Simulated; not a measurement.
A trial structure of ZnF was built thus: VPt type (P4/mmm) distorted into a subgroup (Cm, No. 8) (cell multiple 3; largest shift (Å) 0.40). The dimensions are guesses.

```cif
data_structure
_symmetry_space_group_name_H-M 'Cm'
_symmetry_Int_Tables_number 8
_cell_length_a 3.5170
_cell_length_b 3.6891
_cell_length_c 3.7976
_cell_angle_alpha 90.000
_cell_angle_beta 90.744
_cell_angle_gamma 90.000
_cell_volume 49.27
loop_
_atom_site_label
_atom_site_type_symbol
_atom_site_symmetry_multiplicity
_atom_site_Wyckoff_symbol
_atom_site_fract_x
_atom_site_fract_y
_atom_site_fract_z
_atom_site_occupancy
Zn1 Zn 2 a 0.60922 0.00000 0.48949 1
F1 F 2 a 0.89078 0.00000 0.01051 1
```

These are results of DFT PBE, scalar-relativistic, plane waves, PAW, not measurements. Cutoff 420 eV, Gaussian smearing, Γ-centred meshes. Cell and atoms relax first on a coarse mesh and then on a finer one. In between, the cell is made exact in the group found at 0.06 Å. In metals the finer mesh still leaves noise of several meV/atom or more. The steps can't lower the symmetry of their start. No spin polarisation in the relaxation; trial moments died out in a coarse test.

A guess keeps its type if space group and coordination stay and the shape of the cell changes little (axis ratios within about 15 %, angles within 6°); the volume may change.

Q: Does it keep its structure type, or change into something else?

A: It doesn't keep its type. The symmetry stays Cm (No. 8). The volume per atom grows by 38.6 %, from 12.3 to 17.1 Å³. The shortest distance goes from 2.08 Å (Zn–F) to 2.09 Å (Zn–F). Counting neighbours within 15 % of an atom's shortest distance, the start has F 2, Zn 2 and the end F 3, Zn 3. In detail, at the end around Zn lie 3 F at 2.09 Å; F has 3 Zn at 2.09 Å.

```
Zn F
1.0
     2.56218   -1.47951    0.00000
     2.56218    1.47951    0.00000
    -1.63144    0.00000    4.50397
Zn F
1 1
Cartesian
  0.9116 0.0000 2.7737
  -0.7965 0.0000 3.9823
```

Energies over the elements count from the elements' standard structures at the same level (F₂ as a molecule), with no fitted energy shifts.

Q: At what energy does it end?

A: −1.24 eV/atom. A negative formation energy is needed for stability but isn't enough: competing phases decide.

The last run used a 22×22×12 mesh (in the run's order of axes) for its 2-atom cell and Gaussian smearing of 0.10 eV. Weakly bound directions are ill-defined at this level, which has no dispersion term. An odd number of electrons in the primitive cell allows no gap without spin; a larger cell or a magnetic state could open one. Symmetry constrained the relaxation, so the result can be a saddle point.

Wall time of the runs with 2 atoms in the input, where recorded: PBE single point (3 runs), 1.4 to 8.6 s each; PBE cell relaxation (2 runs), 76 s to 20 min each. They ran on one thread of Arm Neoverse V2. Launch command: `dft run input.yaml --threads 1 --pin off --max-ram 2560MiB --backend cpu --events-out ev --progress --plain --runs-dir out`. This isn't a like-for-like benchmark. The hosts were shared, so the times are rough. The program was a development build.
